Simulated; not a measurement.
## Relaxing manganese (beta-Sn type)

All numbers below come from DFT, RPBE, plane waves (420 eV) with PAW, scalar-relativistic. The PAW files were generated under PBE, with cores re-solved for the functional.

k-point mesh 14×14×10, Fermi-Dirac smearing 0.05 eV, starting moments 3.00 ×2 μB. Cell and atoms relax.

Starting structure:

```yaml
crystal:
  lattice:
    - [-2.2438589898, 2.2438589898, 1.2251470084]
    - [2.2438589898, -2.2438589898, 1.2251470084]
    - [2.2438589898, 2.2438589898, -1.2251470084]
  atoms:
    - { symbol: Mn, position: [0.0, 0.0, 0.0], spin: 3.0 }
    - { symbol: Mn, position: [0.75, 0.25, 0.5], spin: 3.0 }
hamiltonian:
  xc: rpbe
  pseudopotentials:
    kind: paw
    paw:
      Mn: "pseudopotentials/Mn.paw"
basis:
  ecutwfc: 420
  fft_grid_basis: typed
kpoints:
  mp_grid: { grid: [14, 14, 10], shift: [0, 0, 0] }
magnetization:
  spin_polarized: true
scf:
  occupations: { method: fermi_dirac, width: 0.05 }
relax:
  max_steps: 60
  f_tol: 0.01
  cell: {}
output:
  write_density: true
  write_potential: true
  elf: true
  volumetric_format: npy
```

Q: What cell does the relaxation end in?

A: P6_3/mmc with a = 2.498 Å, c = 4.043 Å (c/a = 1.619); 10.92 Å³ per atom against 12.34 at the start (-11.4 %).

The cell has left the beta-Sn structure type; it ends in P6_3/mmc.

Q: How much energy does the relaxation gain?

A: 580.0 meV per atom.

The k-point mesh keeps fewer symmetry operations than the starting structure has, so the cell can leave it.

Q: Which magnetic state does it end in?

A: non-magnetic.

Timing: the RPBE relaxation behind this (2 atoms in its input) took 15 min of wall time on 2 threads of Intel Xeon Platinum 8259CL (Skylake/Cascade Lake). The host was shared with other jobs. The program was a development build.
